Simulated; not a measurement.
# MgTe: the cost of one run

All numbers are computed with an electronic-structure code through its Python package. Level of theory: DFT PBE, plane waves, PAW.

## 1. Starting point

Symmetry: P6_3mc, No. 186, hexagonal system. Conventional cell: a = 4.520 Å, b = 4.520 Å, c = 7.330 Å, α = 90.00°, β = 90.00°, γ = 120.00°. Mg (site symmetry 3m) is surrounded by 4 Te at 2.74 to 2.82 Å. Te (site symmetry 3m) is surrounded by 4 Mg at 2.74 to 2.82 Å.

No structure file is read: the coordinates are typed or built in the script.

## 2. The script

File eos.py:

```python
import warnings

import dft as az
import numpy as np
from scipy.optimize import curve_fit

VECTORS = np.array([
    [4.52, 0.0, 0.0],
    [-2.26, 3.914435, 0.0],
    [0.0, 0.0, 7.33],
])
SITES = [
    ("Mg", (1 / 3, 2 / 3, 0.0)),
    ("Mg", (2 / 3, 1 / 3, 0.5)),
    ("Te", (1 / 3, 2 / 3, 0.385)),
    ("Te", (2 / 3, 1 / 3, 0.885)),
]


def on_lattice(cell):
    crystal = az.Crystal(lattice=az.Lattice.of(cell))
    for symbol, position in SITES:
        crystal = crystal.atom(symbol, position)
    return crystal

def vinet(v, e0, v0, b0, b1):
    eta = (v / v0) ** (1 / 3)
    return e0 + 2 * b0 * v0 / (b1 - 1) ** 2 * (2 - (5 + 3 * b1 * (eta - 1) - 3 * eta) * np.exp(-1.5 * (b1 - 1) * (eta - 1)))

warnings.simplefilter("ignore", az.DeckWarning)

volumes, energies, pressures = [], [], []
for scale in np.linspace(0.9, 1.1, 9):
    cell = VECTORS * scale ** (1 / 3)
    base = on_lattice(cell).calculation()
    base = base.occupations(az.OccupationsMethod.FIXED)
    base = base.functional("pbe").pseudopotentials("paw")
    base = base.basis(500)
    base = base.kpoints(5, 5, 3).stress()
    rep = base.run().report
    volumes.append(abs(np.linalg.det(cell)) / len(SITES))
    energies.append(rep["free_energy_ev"] / len(SITES))
    pressures.append(np.trace(rep["stress_gpa"]) / 3)
    print(f"V = {volumes[-1]:8.4f} A^3/atom  F = {energies[-1]:.5f} eV/atom  P = {pressures[-1]:8.3f} GPa")

guess = (min(energies), volumes[int(np.argmin(energies))], 0.5, 4.5)
(e0, v0, b0, b1), _ = curve_fit(vinet, np.array(volumes), np.array(energies), p0=guess, maxfev=20000)
print(f"Vinet fit: V0 = {v0:.4f} A^3/atom, B0 = {160.21766 * b0:.1f} GPa, B1 = {b1:.2f}")
print("largest residual", round(1000 * float(np.abs(vinet(np.array(volumes), e0, v0, b0, b1) - energies).max()), 3), "meV/atom")
```

## 3. Running it

The run is started by

```bash
$ python eos.py
```

**Question.** How long does this script take on 1 thread of Arm Neoverse V1, shared host, and how much memory does it need?

About 32 s, with a peak of 0.46 GiB.
